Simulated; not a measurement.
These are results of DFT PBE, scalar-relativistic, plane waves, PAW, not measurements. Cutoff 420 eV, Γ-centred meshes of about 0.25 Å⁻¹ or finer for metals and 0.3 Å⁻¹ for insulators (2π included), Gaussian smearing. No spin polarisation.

Temperature and zero-point effects are left out.

Two forms of In₃Se₂ were relaxed alike.

A. Space group P-4m2 (No. 115), tetragonal, a = 3.996 Å, c = 8.964 Å. In on a site of symmetry -4m2 is surrounded by 4 Se at 2.67 Å and 8 In at 4.00–4.06 Å; In on a site of symmetry 2mm is surrounded by 4 Se at 3.33 Å, 4 In at 3.40 Å, 1 Se at 3.65 Å and 6 In at 4.00–4.06 Å; Se is surrounded by 2 In at 2.67 Å, 4 In at 3.33 Å and 1 In at 3.65 Å.

B. Space group I4/mmm (No. 139), tetragonal, a = 5.555 Å, c = 9.517 Å. In on a site of symmetry 4/mmm has 4 Se at 2.78 Å and 2 In at 3.17 Å; around In on a site of symmetry 4mm lie 2 In at 3.17–3.19 Å and 4 Se at 3.20 Å; Se has 2 In at 2.78 Å and 4 In at 3.20 Å.

Task: Which is lower in energy, and by how much?

Result: They are level within the accuracy (1 meV/atom apart, with A the lower in these runs). A has space group P-4m2 (No. 115), 28.6 Å³/atom and no gap on its mesh; B has space group I4/mmm (No. 139), 29.4 Å³/atom and no gap. Counting Se atoms around In (those within 1.25 times the shortest such distance or 1.15 times the sum of covalent radii, 1.27 where that leaves under three; a plus sign parts nearer from farther groups; the shortest distance is added where it exceeds 1.18 times the sum of covalent radii; a slash parts the counts of unlike sites), A has In 4/4+1 from 3.3 Å and B has In 4/4 from 3.2 Å. Both come from trial cells of a structure search, whose lowest cell (anti-tetradymite type, R-3m, 28.0 Å³/atom) lies 118 meV/atom below the lower of the two.

The k mesh leaves some 4 meV/atom of noise in the energy of each metallic cell. In P-4m2, I4/mmm an odd number of electrons in the primitive cell allows no gap without spin; a larger cell or a magnetic state could open one. Cells relaxed within their symmetry can be saddle points. Some structure types and database cells were kept out of the candidates from the start, so a known form may be missing.

Timing: 3 of the runs behind this (PBE cell relaxation; inputs of 5 atoms) needed 67 s to 9.4 min of wall time each, on one thread of Arm Neoverse V1. Launch command: `dft run input.yaml --threads 1 --pin off --max-ram 2560MiB --backend cpu --events-out ev --progress --plain --runs-dir out`. The hosts were shared with other jobs. The program was a development build.
